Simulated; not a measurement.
Formation energy of WC-type YAs

Method: PBE, scalar-relativistic; no spin polarisation; PAW, 420 eV, 10×10×10 k-mesh, Gaussian smearing of 0.05 eV. The datasets are the program's generated set soft_2.

This is a trial structure; measured cells of the compound in the Crystallography Open Database are in space group Fm-3m (rock salt).

Symmetry: P-6m2, No. 187, hexagonal system. The conventional cell has a = 4.019 Å, b = 4.019 Å, c = 3.662 Å, α = 90.00°, β = 90.00°, γ = 120.00°. Around Y (site symmetry -6m2) lie 6 As at 2.96 Å. As (site symmetry -6m2) is surrounded by 6 Y at 2.96 Å. (Shells end 15 % past the nearest neighbour.)

The elements were computed in their standard states with the same datasets, cutoff and functional. Total energies depend on the potentials used, so only differences within one code and one set of settings carry meaning.

Energy of the relaxed cell (2 atoms, smearing extrapolated to zero): -8707.334 eV. Elements, in eV/atom: Y -3848.670, As -4856.136.

What is the formation energy?

[-8707.334 − (1 × -3848.670 + 1 × -4856.136)] / 2 = -1.26 eV/atom, or -122 kJ per mole of atoms.

The value is for 0 K, without zero-point energy. A negative value shows stability against the elements alone, not against other compounds or structures.

Bader charges against formal ones: Y +1.67 (+3), As −1.67 (−3). The cations give up 56 % of the formal charge; Bader charges stay under formal ones because the anions' density reaches into the cations' basins, the more so the higher the formal charge and the softer the anion.

Formal charges Y³⁺, As³⁻ balance and leave closed shells on every ion, yet the run finds no gap: the anions' valence bands overlap the cations' empty bands by 0.1 eV on the mesh. Semilocal functionals make gaps too small, by up to about 1 eV in such compounds, so the real crystal may have a narrow gap or be a semimetal.

Timing: the PBE single point behind this (2 atoms in its input) took 23 s of wall time on 2 threads of Arm Neoverse V1, with a peak memory of 0.42 GiB. The command was `dft run input.yaml --threads 2 --pin off --max-ram 2662MiB --backend cpu --events-out ev --progress --plain --runs-dir out`. The host was shared, so the time is rough. The program was a development build.
